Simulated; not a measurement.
All numbers below come from an electronic-structure code, DFT PBE, scalar-relativistic, plane waves, PAW. All cells share a 420 eV cutoff and Γ-centred k meshes spaced about 0.3 Å⁻¹ or finer (0.25 for metals, 2π included). Collinear spin where magnetic atoms keep a moment.

These are static total energies at zero pressure.

Compare these two cells of K2AlRu4, each relaxed at this level.

A. (ferromagnetic moments up to 0.8 μB)

```xyz
7
Lattice="4.1650 0.0000 0.0000 -2.0825 3.6070 0.0000 0.0000 0.0000 13.0859" Properties=species:S:1:pos:R:3 pbc="T T T"
K     0.0000    2.4047    9.3692
K     0.0000    2.4047    3.7166
Al    0.0000    0.0000    6.5429
Ru    0.0000    0.0000    1.2484
Ru    0.0000    0.0000   11.8374
Ru    2.0825    1.2023    0.0000
Ru    0.0000    2.4047    0.0000
```

B. (no moments)

```xyz
7
Lattice="4.5675 0.0000 0.0000 0.0000 4.5675 0.0000 0.0000 0.0000 7.5968" Properties=species:S:1:pos:R:3 pbc="T T T"
K     2.2838    0.0000    2.0029
K     0.0000    2.2838    2.0029
Al    2.2838    2.2838    7.0350
Ru    2.2838    0.0000    5.5154
Ru    0.0000    2.2838    5.5154
Ru    2.2838    2.2838    4.5921
Ru    0.0000    0.0000    6.5082
```

**Question.** Which is lower in energy, and by how much?

**Answer.** B is lower, by 219 meV/atom. A has space group P-6m2 (No. 187), 28.1 Å³/atom and no gap on its mesh; B has space group P4mm (No. 99), 22.6 Å³/atom and no gap. Counting all near atoms (those within 1.25 times the shortest distance at each site; a plus sign parts nearer from farther groups; a slash parts the counts of unlike sites), A has K 7+6, Al 6+6, Ru 7/3+6 and B has K 11, Al 1+4, Ru 4/5/4+2. Their magnetic states differ too. The denser one is the lower, and pressure would at first widen the difference. Even the lower one lies +0.62 eV/atom against the reference forms of the elements (uncorrected), so neither is stable at this level. Both come from trial cells of a structure search.

The magnetic state reached may not be the lowest. Trial moments fell under 0.15 μB along the way in P4mm; another start might hold them. B has imaginary phonons (to 100i cm⁻¹), so it is a saddle point at this level. Other cells relaxed within their symmetry can be saddle points. Some structure types and database cells were kept out of the candidates from the start, so a known form may be missing.

Wall-clock times, where recorded: PBE single point (7 atoms), 93 s on one thread; PBE cell relaxation (2 runs, 7 atoms), 3 to 16 min each on one thread; PBE phonon run, 21 min on 3 threads. They ran on Arm Neoverse V1. Launch command of the longest: `dft run input.yaml --threads 3 --pin off --max-ram 7680MiB --backend cpu --events-out ev --progress --plain --runs-dir out`. Each time covers all that its run computed. The hosts were shared, so the times are rough. The program was a development build.
